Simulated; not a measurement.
## Two states of KMnF3

```
F K Mn
1.0
     4.14881   -0.20299   -4.37507
    -0.18657    4.15615    0.01642
     4.11233   -0.17015    4.33859
F K Mn
6 2 2
Direct
  0.24744 0.01226 0.25745
  0.74518 0.99607 0.74950
  0.99864 0.50372 0.99299
  0.50018 0.49532 0.50492
  0.24787 0.98986 0.75730
  0.75215 0.00080 0.25244
  0.00003 0.49996 0.48919
  0.50703 0.49668 0.00018
  0.99979 0.00468 0.00724
  0.49909 0.99256 0.50504
```

Method: r2SCAN, with U_eff = 2.94 eV on Mn d (all-electron-ortho-atomic projectors); PAW, plane waves to 500 eV, 3×4×3 (shifted by 0.5, 0, 0 steps) mesh, fermi-dirac occupations (width 0.0163 eV), atoms fixed.

State A: Mn9 up, Mn10 down (collinear spin). State B: Mn9 up, Mn10 up (collinear spin).

Task: Which state is lower, and how do they differ?

Result: State A is lower by 3.2 meV an atom at zero smearing.

| state | free energy (meV/atom) | largest moment in a small sphere (μB) | net moment (μB/cell) | gap on mesh (eV) | pressure (GPa) | largest force (eV/Å) |
| --- | --- | --- | --- | --- | --- | --- |
| A | 0.0 | 4.21 | 0.00 | 3.95 | -0.2 | 0.48 |
| B | 3.2 | 4.22 | 10.00 | 3.19 | 0.0 | 0.47 |

Origin: a strained cell with displaced atoms, so it need not be a known compound. Caveats: an odd or shifted mesh can miss the band edges, so this level's true gap may be smaller.

Timing: two timed runs behind this (inputs of 10 atoms) needed 2.1 min of wall time each, on 2 threads (processor not recorded). The program was a development build.
